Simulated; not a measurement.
**AgAlO2: the cell at several levels of theory**

An exercise on one series of results from a longer session: the logs are not shown, and one member is left open.

Program: an electronic-structure code. PAW datasets, plane waves, zero pressure. No spin polarisation and no zero-point or thermal motion; the cell was built from a prototype and may be hypothetical.

## Starting point

This is the cell as the run starts from it, not yet at rest; its lengths are not the crystal's.

It is trigonal, R-3m (No. 166); a = 2.784 Å, c = 13.638 Å in the conventional setting, 7.63 Å³ an atom. Near Ag stand 6 O at 1.97 Å; near Al stand 6 O at 1.97 Å; near O stand 3 Ag at 1.97 Å and 3 Al at 1.97 Å.

The structure in full:

```
Ag Al O
1.0
     1.39192    0.80363    4.54601
    -1.39192    0.80363    4.54601
     0.00000   -1.60726    4.54601
Ag Al O
1 1 2
Direct
  0.00000 0.00000 0.00000
  0.50000 0.50000 0.50000
  0.25000 0.25000 0.25000
  0.75000 0.75000 0.75000
```

The first run:

input.yaml

```yaml
crystal:
  lattice:
    - [1.3919248495, 0.8036281866, 4.5460075222]
    - [-1.3919248495, 0.8036281866, 4.5460075222]
    - [0.0, -1.6072563731, 4.5460075222]
  atoms:
    - { symbol: Ag, position: [1.0, 0.0, 0.0] }
    - { symbol: Al, position: [0.5, 0.5, 0.5] }
    - { symbol: O, position: [0.25, 0.25, 0.25] }
    - { symbol: O, position: [0.75, 0.75, 0.75] }
kpoints:
  mp_grid: { grid: [10, 10, 10] }
hamiltonian:
  xc: pbe
scf:
  occupations: { method: fermi_dirac, width: 0.02 }
relax:
  f_tol: 0.005
  cell: {}
```

Started as:

```bash
$ dft run input.yaml --threads 2 --pin off --max-ram 2211MiB --backend cpu --events-out ev --progress --plain --runs-dir out
```

Among the steps run: Relaxation with PBE; r2SCAN: cell and atoms; Relaxation with PBEsol; LDA: cell and atoms; Relaxation with HSE06.

One table of the session follows, with a row left open; its other results are not shown here.

| level | a (Å) | c (Å) | volume (Å³/atom) |
| --- | --- | --- | --- |
| PBE | 2.893 | 17.925 | 10.826 |
| r2SCAN | 2.859 | 17.663 | 10.422 |
| PBEsol | 2.858 | 17.615 | 10.382 |
| LDA | ? | ? | ? |
| HSE06 | 2.867 | 17.574 | 10.422 |

**Question.** Estimate the row for LDA.

**Answer.** a (Å): 2.825; c (Å): 17.408; volume (Å³/atom): 10.026. In the column «a (Å)» it is the lowest.

In words: From the start to the first minimum the volume moved by +41.9 %. LDA gives the smallest cell and PBE the largest; they differ by 8.0 % in volume, a mean of 2.6 % in length. The meshes differ: PBE 10×10×10, r2SCAN 10×10×10, PBEsol 10×10×10, LDA 10×10×10, HSE06 6×6×6.

Wall time of the runs with 4 atoms in the input: PBEsol relaxation, 32 s; LDA relaxation, 36 s; r2SCAN relaxation, 76 s; PBE relaxation, 79 s; HSE06 relaxation, 5.1 min. They ran on 2 threads of Arm Neoverse N1. Each time covers all that its run computed. The hosts were shared, and the program was a development build.
